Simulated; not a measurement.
# LaP in the rocksalt structure

Level of theory: DFT, r²SCAN, scalar-relativistic, no spin polarisation; plane waves to 500 eV with PAW datasets, Γ-centred 10×10×10 mesh, 0.05 eV Gaussian smearing; PAW files: the program's generated set soft_2.

```
La P
1.0
     0.00000    3.03592    3.03592
     3.03592    0.00000    3.03592
     3.03592    3.03592    0.00000
La P
1 1
Direct
  0.50000 0.50000 0.50000
  0.00000 0.00000 0.00000
```

The start was a prototype's sites filled with these elements; the Crystallography Open Database holds the compound in this structure.

The cell has space group Fm-3m (read at 0.01 Å). In it the stress is 0.00, 0.00, 0.00, 0.00, 0.00, 0.00 GPa and the largest force component 0.000 eV/Å. Each change below starts from this cell, without further relaxation. Stress is in GPa, positive in compression, in the order xx, yy, zz, yz, xz, xy; energies are counted from the cell above.

**Question.** What happens when atom 1 (La) is moved by 0.02 Å along y?

**Answer.** The energy changes by 0.4 meV per cell, and the force on it along the shift is -0.0437 eV/Å (−F/u = 2.18 eV/Å²). Stress: -0.01, 0.02, -0.01, 0.00, 0.00, 0.00.
| atom | Fx (eV/Å) | Fy | Fz |
| --- | --- | --- | --- |
| La1 | 0.000 | -0.044 | 0.000 |
| P2 | 0.000 | 0.044 | 0.000 |

**Question.** A single strain component, atoms carried along, gave the stress 0.00, 0.00, -0.01, 0.00, 0.00, -0.74. Which component, and about how large?

**Answer.** An engineering strain of 2 % in xy; the energy changes by 2.6 meV per cell.

**Question.** All atoms and the cell are disturbed at random:
```xyz
2
Lattice="0.0344 3.1090 3.0483 3.0997 0.0354 3.0473 3.0832 3.0916 0.0518" Properties=species:S:1:pos:R:3 pbc="T T T"
La    3.0486    2.9919    3.2169
P     0.0600    0.1260   -0.1432
```
Give the energy change, the stress and the forces.

**Answer.** 242.7 meV per cell; stress -2.32, 0.26, 4.25, 0.71, 0.04, -0.63 GPa. The gap on the mesh goes from 0.11 eV (close to the smearing width) to 1.19 eV.
```
atom  Fx (eV/Å)      Fy      Fz
 La1      0.219   0.639  -1.130
  P2     -0.219  -0.639   1.130
```

For elements this heavy, spin–orbit coupling would shift levels and gaps; it isn't included here.

The restoring force on displaced La shows that the rocksalt arrangement resists a rigid shift of the two sublattices, so there is no polar instability of this kind. In the ionic picture, La³⁺ has an empty 5d shell. Mixing with filled P 3p states could favour off-centring, but closed-shell repulsion from the shortened La–P contacts evidently outweighs it. The shear response is also restoring; such a strain leaves nearest-neighbour distances unchanged to first order and mainly bends the La–P–La angles.

In the random distortion, the largest force and the strongest compressive stress both lie along z, where the relative sublattice shift is greatest, as expected for steep short-range repulsion. The gap widens to 1.19 eV, probably because the loss of inversion symmetry lets P 3p and La 5d states mix and repel each other across the gap. The accompanying cell expansion may contribute, and the two effects are not separated here. Whether the undistorted crystal is a semimetal or a narrow-gap semiconductor remains open, and dynamical stability away from the zone centre is untested.

Time and hardware: 4 timed runs behind this (r2SCAN single point; inputs of 2 atoms) took 2.7 to 12 s of wall time each, on 2 threads of AMD EPYC 9R45 (Zen 5). Launch command: `dft run input.yaml --threads 2 --pin off --max-ram 3072MiB --backend cpu --events-out ev --progress --plain --runs-dir out`. The hosts were shared with other jobs. The program was a development build.
